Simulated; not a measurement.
Free-standing sheet of LaTeBr, relaxed with PBE+D3(BJ):

```
CELL_PARAMETERS angstrom
4.32676 0.00000 0.00000
-2.16338 3.74708 0.00000
0.00000 0.00000 32.00000
ATOMIC_POSITIONS crystal
La 0.00000 0.00000 0.50115
Te 0.33333 0.66667 0.55881
Br 0.33333 0.66667 0.44004
```

All runs: unnamed code, plane waves and PAW. First level: PBE+D3(BJ), scalar-relativistic. Settings: cutoff 420 eV, Γ-centred mesh 9×9×1 on the computed 3-atom cell, Gaussian smearing of 0.02 eV; no spin polarisation. The sheet is isolated along c (Coulomb cut-off).

```json
{"Band gap on the sampled k points": "1.84 eV", "Least direct gap": "1.90 eV", "Ionisation potential from the Kohn-Sham band edge": "6.46 eV (top face), 5.77 eV (bottom face)", "Electron affinity from the Kohn-Sham band edge": "4.62 eV (top face), 3.93 eV (bottom face)"}
```

Question: What does r2SCAN give at the same atoms (9×9×1 mesh, 500 eV)?

Answer: Band gap on the sampled k points 2.11 eV; least direct gap 2.15 eV; ionisation potential from the Kohn-Sham band edge 6.82 eV (top face), 5.99 eV (bottom face); electron affinity from the Kohn-Sham band edge 4.71 eV (top face), 3.88 eV (bottom face).

Spin-orbit coupling is left out, which matters for the bands of heavy elements. Empty f levels come out too low without a Hubbard U and can form the conduction band's edge or flat bands above it. The sheet is a generated trial structure of the 1H type, which may not exist. An odd k mesh misses the midpoints of the zone's edges, so a slab's gap and band edges read on it can be off.

Wall times with 3 atoms in the input: PBE+D3(BJ) cell relaxation, 22 s; r2SCAN single point, 39 s. They ran on 2 threads of Arm Neoverse V1. Launch command: `dft run input.yaml --threads 2 --pin off --max-ram 5632MiB --backend cpu --events-out ev --progress --plain --runs-dir out`. The times give a sense of scale, and aren't a controlled comparison. The hosts were shared, so the times are rough. The program was a development build.
